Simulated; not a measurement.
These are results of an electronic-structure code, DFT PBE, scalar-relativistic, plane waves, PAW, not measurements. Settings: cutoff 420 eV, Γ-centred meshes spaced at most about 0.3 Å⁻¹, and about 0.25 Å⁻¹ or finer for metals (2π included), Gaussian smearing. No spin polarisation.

All energies are static (0 K, no zero-point motion).

Two forms of Ca2TaO4 were relaxed alike.

A.

```yaml
crystal:
  lattice:
    - [-2.00483, 2.00483, 6.00028]
    - [2.00483, -2.00483, 6.00028]
    - [2.00483, 2.00483, -6.00028]
  atoms:
    - { symbol: Ca, position: [0.35324, 0.35324, 0.00000] }
    - { symbol: Ca, position: [0.64676, 0.64676, 0.00000] }
    - { symbol: Ta, position: [0.00000, 0.00000, 0.00000] }
    - { symbol: O, position: [0.16993, 0.16993, 0.00000] }
    - { symbol: O, position: [0.83007, 0.83007, 0.00000] }
    - { symbol: O, position: [0.50000, 0.00000, 0.50000] }
    - { symbol: O, position: [0.00000, 0.50000, 0.50000] }
```

B.

```yaml
crystal:
  lattice:
    - [5.78360, 0.00000, 0.00000]
    - [0.00000, 9.81254, 0.00000]
    - [0.00000, 0.00000, 3.19978]
  atoms:
    - { symbol: Ca, position: [0.92655, 0.67664, 0.50000] }
    - { symbol: Ca, position: [0.07345, 0.32336, 0.50000] }
    - { symbol: Ca, position: [0.57345, 0.17664, 0.50000] }
    - { symbol: Ca, position: [0.42655, 0.82336, 0.50000] }
    - { symbol: Ta, position: [0.50000, 0.50000, 0.00000] }
    - { symbol: Ta, position: [0.00000, 0.00000, 0.00000] }
    - { symbol: O, position: [0.37471, 0.31016, 0.00000] }
    - { symbol: O, position: [0.62529, 0.68984, 0.00000] }
    - { symbol: O, position: [0.26556, 0.54749, 0.50000] }
    - { symbol: O, position: [0.73444, 0.45251, 0.50000] }
    - { symbol: O, position: [0.12529, 0.81016, 0.00000] }
    - { symbol: O, position: [0.87471, 0.18984, 0.00000] }
    - { symbol: O, position: [0.76556, 0.95251, 0.50000] }
    - { symbol: O, position: [0.23444, 0.04749, 0.50000] }
```

Question: Which would you expect to be lower, and how large is the difference?

Answer: B is lower, by 49 meV/atom. A has space group I4/mmm (No. 139), 13.8 Å³/atom and no gap on its mesh; B has space group Pbam (No. 55), 13.0 Å³/atom and no gap. Counting O atoms around Ca and Ta (those within 1.25 times the shortest such distance or 1.15 times the sum of covalent radii; a plus sign parts nearer from farther groups), A has Ca 1+4, Ta 6 and B has Ca 6+1, Ta 6. The denser one is the lower, and pressure would at first widen the difference. In A, around Ca lie 1 O at 2.20 Å, 4 O at 2.67 Å, 4 O at 2.85 Å and 4 Ta at 3.34 Å; around Ta lie 6 O at 2.00–2.04 Å and 8 Ca at 3.34 Å; O on a site of symmetry 4mm has 1 Ta at 2.04 Å and 1 Ca at 2.20 Å; 1 more site not described. In B, Ca is surrounded by 6 O at 2.33–2.46 Å, 1 O at 2.86 Å, 4 Ca at 3.20–3.23 Å, 4 Ta at 3.41–3.58 Å and 1 Ca at 3.57 Å; Ta is surrounded by 2 O at 2.00 Å, 4 O at 2.15 Å, 2 Ta at 3.20 Å and 8 Ca at 3.41–3.58 Å; O on its first site is surrounded by 1 Ta at 2.00 Å and 4 Ca at 2.37 Å; 1 more site not described. Both come from invented guesses.

Spin–orbit coupling, which can matter for Ta, is left out. In I4/mmm an odd number of electrons in the primitive cell allows no gap without spin; a larger cell or a magnetic state could open one. A magnetic state wasn't ruled out in cells without spin, among them I4/mmm. Cells relaxed within their symmetry can be saddle points.
